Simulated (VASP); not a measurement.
# MoTe₂: training a force field on the fly

MoTe₂, P6_3/mmc (no. 194), 54 atoms in the cell. PBE, machine-learned force field trained on the fly; PAW potentials Te, Mo (PBE set).

## Input

INCAR.step1:
```
  PREC = Normal
  ENCUT = 250
  EDIFF = 1E-5
  LREAL = Auto
  ALGO = Fast
  NELMIN = 4
  NELM = 100
  ISYM = 0
  ISMEAR = 0
  SIGMA = 0.05
  LWAVE = F
  LCHARG = F
  IBRION = 0
  ISIF = 2
  TEBEG = 1050
  POTIM = 2.0
  RANDOM_SEED = 362732 0 0
  MDALGO = 1
  ANDERSEN_PROB = 0.1
  NSW = 80
  ML_LMLFF = T
  ML_MODE = train
  ML_CTIFOR = 1E-6
  ML_ICRITERIA = 0
  ML_NMDINT = 1
```

INCAR.step2:
```
  PREC = Normal
  ENCUT = 250
  EDIFF = 1E-5
  LREAL = Auto
  ALGO = Fast
  NELMIN = 4
  NELM = 100
  ISYM = 0
  ISMEAR = 0
  SIGMA = 0.05
  LWAVE = F
  LCHARG = F
  IBRION = 0
  ISIF = 2
  TEBEG = 630
  POTIM = 2.0
  RANDOM_SEED = 937908 0 0
  MDALGO = 3
  LANGEVIN_GAMMA = 10 10
  NSW = 1500
  TEEND = 1312
  ML_LMLFF = T
  ML_MODE = train
  ML_CTIFOR = 0.02
```

INCAR.step3:
```
  PREC = Normal
  ENCUT = 250
  EDIFF = 1E-5
  LREAL = Auto
  ALGO = Fast
  NELMIN = 4
  NELM = 100
  ISYM = 0
  ISMEAR = 0
  SIGMA = 0.05
  LWAVE = F
  LCHARG = F
  ML_LMLFF = T
  ML_MODE = refit
```

INCAR.step4:
```
  PREC = Normal
  ENCUT = 250
  ISYM = 0
  ISMEAR = 0
  SIGMA = 0.05
  LWAVE = F
  LCHARG = F
  ML_LMLFF = T
  ML_MODE = run
  NWRITE = 2
  IBRION = -1
  NSW = 0
```

INCAR.step5:
```
  PREC = Normal
  ENCUT = 250
  EDIFF = 1E-5
  LREAL = Auto
  ALGO = Fast
  NELMIN = 4
  NELM = 100
  ISYM = 0
  ISMEAR = 0
  SIGMA = 0.05
  LWAVE = F
  LCHARG = F
```

INCAR.step6:
```
  PREC = Normal
  ENCUT = 250
  ISYM = 0
  ISMEAR = 0
  SIGMA = 0.05
  LWAVE = F
  LCHARG = F
  ML_LMLFF = T
  ML_MODE = run
  NWRITE = 0
  IBRION = 2
  NSW = 300
  EDIFFG = -2E-4
  ISIF = 2
```

INCAR.step9, as INCAR.step6 but for:
```
- IBRION = 2
- NSW = 300
- EDIFFG = -2E-4
+ IBRION = 6
+ NFREE = 2
+ POTIM = 0.01
+ NSW = 1
+ PHON_LMC = T
+ PHON_NSTRUCT = -1
```

KPOINTS:
```
k-points
0
Gamma
  1 1 1
```

POSCAR.step1:
```
Te2Mo
1.0
   10.5546000000      0.0000000000      0.0000000000
   -5.2773000000      9.1405517268      0.0000000000
    0.0000000000      0.0000000000     13.9736000000
Te Mo
36 18
Direct
    0.2274186100      0.1162746100      0.3792159400
    0.2236821500      0.4494365500      0.3744781300
    0.2174005200      0.7811734300      0.3781520800
    0.5644732600      0.1157289300      0.3832632100
    0.5469850900      0.4430587800      0.3807715200
    0.5486237200      0.7746324600      0.3781940500
    0.9003313500      0.1123527600      0.3806679200
    0.8922583500      0.4511040700      0.3715164800
    0.8835344200      0.7783322000      0.3804414600
    0.1125726400      0.2229966900      0.8731488300
    0.1181751400      0.5560821400      0.8792998400
    0.1016599000      0.8819369600      0.8790960000
    0.4376789900      0.2166490100      0.8758451900
    0.4368921500      0.5528230500      0.8737277600
    0.4352586600      0.8827521800      0.8796110700
    0.7648644500      0.2178836900      0.8824781300
    0.7800369200      0.5619257500      0.8737442300
    0.7775271700      0.8847463500      0.8839794900
    0.2151057300      0.1113727100      0.1209081200
    0.2184240700      0.4345224100      0.1181173700
    0.2210727100      0.7679577500      0.1231354100
    0.5600385100      0.1129320000      0.1218852300
    0.5630971600      0.4488708800      0.1181274000
    0.5502209100      0.7719269500      0.1212701400
    0.8897780200      0.1043378900      0.1232115500
    0.8900376200      0.4428063100      0.1199606300
    0.8970047400      0.7752991900      0.1238122200
    0.1140741600      0.2233423300      0.6197140600
    0.1059710400      0.5570755800      0.6199039300
    0.1095466200      0.8880800300      0.6216586800
    0.4431590100      0.2198359400      0.6147689200
    0.4470744000      0.5636651100      0.6217853100
    0.4354422700      0.8848659600      0.6195917300
    0.7758969000      0.2230697900      0.6186086200
    0.7835400300      0.5530179600      0.6251602400
    0.7898394000      0.8923708400      0.6149092800
    0.2279887600      0.1107319200      0.7510920500
    0.2292820600      0.4426196800      0.7526828000
    0.2132707200      0.7693492400      0.7476371400
    0.5472631900      0.1073919200      0.7582365800
    0.5653090300      0.4514000100      0.7479255800
    0.5632216400      0.7814903800      0.7522191600
    0.8887419000      0.1119571300      0.7485157600
    0.8936354400      0.4452504600      0.7510958300
    0.8880335500      0.7807785900      0.7483160600
    0.1164063500      0.2212809100      0.2494825900
    0.1101013200      0.5561635400      0.2545360200
    0.1097247700      0.8856844900      0.2445730500
    0.4469290500      0.2099419500      0.2516323400
    0.4407423200      0.5593562800      0.2488175200
    0.4403826600      0.8914722300      0.2501396600
    0.7731827000      0.2176248900      0.2514039000
    0.7802565300      0.5586144300      0.2492049500
    0.7744017000      0.8855055100      0.2491270600
```

Commands (each step's output is kept before the next begins):
```
cat potpaw_PBE.64/Te/POTCAR potpaw_PBE.64/Mo/POTCAR > POTCAR
cp INCAR.step1 INCAR
cp POSCAR.step1 POSCAR
mpirun -np 8 vasp_gam > vasp.out
cp ML_ABN ../ML_AB
cp CONTCAR POSCAR
cp ../ML_AB ML_AB
cp INCAR.step2 INCAR
mpirun -np 8 vasp_gam > vasp.out
cp ML_ABN ../ML_AB
cp CONTCAR POSCAR
cp ../ML_AB ML_AB
cp INCAR.step3 INCAR
mpirun -np 8 vasp_gam > vasp.out
cp ML_FFN ../ML_FF
cp ../ML_FF ML_FF
rm ML_AB
cp INCAR.step4 INCAR
mpirun -np 8 vasp_gam > vasp.out
cp INCAR.step5 INCAR
mpirun -np 8 vasp_gam > vasp.out
cp INCAR.step6 INCAR
mpirun -np 8 vasp_gam > vasp.out
cp CONTCAR ../POSCAR.min
cp CONTCAR POSCAR
cp INCAR.step5 INCAR
mpirun -np 8 vasp_gam > vasp.out
cp INCAR.step4 INCAR
mpirun -np 8 vasp_gam > vasp.out
cp INCAR.step9 INCAR
mpirun -np 8 vasp_gam > vasp.out
cp DYNMATFULL ../DYNMATFULL
```

## Result

- Force error of the fit (eV/Å): 0.032
- Energy error of the fit (eV/atom): 0.0004

The training runs are MD at 630 to 1312 K, 3.2 ps in all.

Between the last frame of the training run and the structure relaxed on the force field, the force field gives 7.701 eV and DFT 7.703 eV.

ML_LOGFILE.step1:
```
# STATUS This line describes the overall status of each step.
# STATUS
# STATUS nstep ..... MD time step or input structure counter
# STATUS state ..... One-word description of step action
# STATUS             - "accurate"  (1) : Errors are low, force field is used
# STATUS             - "threshold" (2) : Errors exceeded threshold, structure is sampled from ab initio
# STATUS             - "learning"  (3) : Stored configurations are used for training force field
# STATUS             - "critical"  (4) : Errors are high, ab initio sampling and learning is enforced
# STATUS             - "predict"   (5) : Force field is used in prediction mode only, no error checking
# STATUS             - "predfast"  (6) : Prediction mode only, no error checking, no error estimates
# STATUS             - "interval"  (7) : Errors exceeded threshold, but too close to last sampling (ML_NMDINT)
# STATUS is ........ Integer representation of above one-word description (integer in parenthesis)
# STATUS doabin .... Perform ab initio calculation (T/F)
# STATUS iff ....... Force field available (T/F, False after startup hints to possible convergence problems)
[... 34 lines left out ...]
BEEF                   77   1.71780937E-06   1.17284370E-02   5.08799371E-03   1.00000000E-06   8.52799771E-02   5.14002760E-02
BEEF                   78   1.68511601E-06   1.15804657E-02   5.00005497E-03   1.00000000E-06   8.42204361E-02   5.05490690E-02
BEEF                   79   1.70214096E-06   1.18516815E-02   5.06103244E-03   1.00000000E-06   8.39462248E-02   5.04273435E-02
BEEF                   80   1.68556922E-06   1.17693277E-02   4.99989915E-03   1.00000000E-06   8.34681738E-02   4.97975568E-02
ERR                    77   3.53183398E-04   3.07334670E-02   2.77298712E-01
ERR                    78   3.09919232E-04   3.07087931E-02   2.69621077E-01
ERR                    79   3.47674025E-04   3.07795179E-02   2.65122018E-01
ERR                    80   2.99927299E-04   3.07385126E-02   2.55804088E-01
```

ML_LOGFILE.step2:
```
# STATUS This line describes the overall status of each step.
# STATUS
# STATUS nstep ..... MD time step or input structure counter
# STATUS state ..... One-word description of step action
# STATUS             - "accurate"  (1) : Errors are low, force field is used
# STATUS             - "threshold" (2) : Errors exceeded threshold, structure is sampled from ab initio
# STATUS             - "learning"  (3) : Stored configurations are used for training force field
# STATUS             - "critical"  (4) : Errors are high, ab initio sampling and learning is enforced
# STATUS             - "predict"   (5) : Force field is used in prediction mode only, no error checking
# STATUS             - "predfast"  (6) : Prediction mode only, no error checking, no error estimates
# STATUS             - "interval"  (7) : Errors exceeded threshold, but too close to last sampling (ML_NMDINT)
# STATUS is ........ Integer representation of above one-word description (integer in parenthesis)
# STATUS doabin .... Perform ab initio calculation (T/F)
# STATUS iff ....... Force field available (T/F, False after startup hints to possible convergence problems)
[... 34 lines left out ...]
BEEF                 1497   2.82439808E-06   1.83652276E-02   6.85679995E-03   2.23483256E-02   1.55085520E-01   1.11840945E-01
BEEF                 1498   2.80856334E-06   1.82797758E-02   6.82678231E-03   2.23483256E-02   1.54960812E-01   1.11593079E-01
BEEF                 1499   2.80410288E-06   1.82736002E-02   6.80486379E-03   2.23483256E-02   1.54869684E-01   1.11373920E-01
BEEF                 1500   2.78467258E-06   1.83008596E-02   6.77882299E-03   2.23483256E-02   1.55265655E-01   1.11178195E-01
ERR                  1291   3.91419048E-04   3.63153244E-02   3.39873386E-01
ERR                  1358   4.03043313E-04   3.69165815E-02   3.40618869E-01
ERR                  1429   4.16739733E-04   3.75356500E-02   3.46640186E-01
ERR                  1480   4.21060862E-04   3.79036473E-02   3.58713955E-01
```

ML_LOGFILE.step3:
```
# STATUS This line describes the overall status of each step.
# STATUS
# STATUS nstep ..... MD time step or input structure counter
# STATUS state ..... One-word description of step action
# STATUS             - "accurate"  (1) : Errors are low, force field is used
# STATUS             - "threshold" (2) : Errors exceeded threshold, structure is sampled from ab initio
# STATUS             - "learning"  (3) : Stored configurations are used for training force field
# STATUS             - "critical"  (4) : Errors are high, ab initio sampling and learning is enforced
# STATUS             - "predict"   (5) : Force field is used in prediction mode only, no error checking
# STATUS             - "predfast"  (6) : Prediction mode only, no error checking, no error estimates
# STATUS             - "interval"  (7) : Errors exceeded threshold, but too close to last sampling (ML_NMDINT)
# STATUS is ........ Integer representation of above one-word description (integer in parenthesis)
# STATUS doabin .... Perform ab initio calculation (T/F)
# STATUS iff ....... Force field available (T/F, False after startup hints to possible convergence problems)
[... 19 lines left out ...]
# BEEF bee_max_stress ... Bayesian error estimate of stresses (max) (kB)
# BEEF bee_ave_stress ... Bayesian error estimate of stresses (average) (kB)
# BEEF              nstep       bee_energy    bee_max_force    bee_ave_force        threshold   bee_max_stress   bee_ave_stress
# BEEF                  2                3                4                5                6                7                8
# SPRSC This line shows the results of sparsification regarding the number
# SPRSC of reference structures and local reference configurations.
# SPRSC
STATUS                  0  learning  3      T      F         0         0
STATUS                  1  accurate  1      F      T         1         1
SPRSC                   0       146       146 Te       540       540 Mo       350       350
ERR                     0   3.52595322E-04   3.23568765E-02   2.94458253E-01
```

VASP 6.6.1 took 1995 s on 8 cores (Intel Xeon Platinum 8259CL @ 2.50GHz (Skylake/Cascade Lake)), a shared host.
